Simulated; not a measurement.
The elements of this relaxed trial crystal are hidden behind letters.

```
lattice vectors (Å)
  -2.9928    3.2147    3.2649
   2.9928   -3.2147    3.2649
   2.9928    3.2147   -3.2649
fractional positions
X 0.0000 0.5000 0.5000
Z 0.0000 0.0000 0.0000
Z 0.5000 0.7526 0.2526
Z 0.5000 0.2474 0.7474
Q 0.6881 0.6881 0.0000
Q 0.6850 0.1850 0.5000
Q 0.8014 0.7663 0.5677
Q 0.8014 0.2337 0.0351
Q 0.3119 0.3119 0.0000
Q 0.3150 0.8150 0.5000
Q 0.1986 0.7663 0.9649
Q 0.1986 0.2337 0.4323
```

All numbers below come from an electronic-structure code, DFT PBE, scalar-relativistic, plane waves, PAW. Plane waves to 420 eV, a 6×6×6 mesh through Γ for the 12-atom cell and 0.02 eV Gaussian smearing; no spin polarisation.

```
Space group                               : Immm (No. 71)
Conventional cell                         : a = 5.986 Å, b = 6.429 Å, c = 6.530 Å
Volume per atom                           : 10.47 Å³
Density                                   : 6.14 g/cm³
Energy over the elements                  : −1.554 eV/atom
Gap on the 6×6×6 mesh of the 12-atom cell : 0.91 eV
```

Energies are uncorrected and count from the elements' standard states at the same level.

Task: X is a p-block element of period 5, Z is a p-block element of period 4 and Q is a p-block element of period 2. Which elements are they?

Result: X = Sn, Z = Ge, Q = O, so the formula is SnGe3O8. Density times volume gives a mean mass of 6.14 × 10.47/1.6605 = 38.7 u per atom, and this set has 38.7 u. Sn has 6 O at 2.04–2.06 Å; Ge on a site of symmetry mmm is surrounded by 4 O at 1.89 Å and 2 O at 2.04 Å; O on a site of symmetry mm2 has 3 Ge at 1.95–2.04 Å; 3 more sites not described. Other sets within the hints have nearly the same mass, so mass alone doesn't settle it; this one was computed.

Kohn–Sham gaps at this level usually fall short of measured ones. Symmetry constrained the relaxation, so the result can be a saddle point.

Wall-clock times with 12 atoms in the input, where recorded: PBE single point, 21 s; PBE cell relaxation (2 runs), 2.9 to 3.4 min each. They ran on one thread of Intel Xeon at 2.5 GHz (Skylake/Cascade Lake). Launch command: `dft run input.yaml --threads 1 --pin off --max-ram 2560MiB --backend cpu --events-out ev --progress --plain --runs-dir out`. This isn't a like-for-like benchmark. The hosts were shared, and the program was a development build.
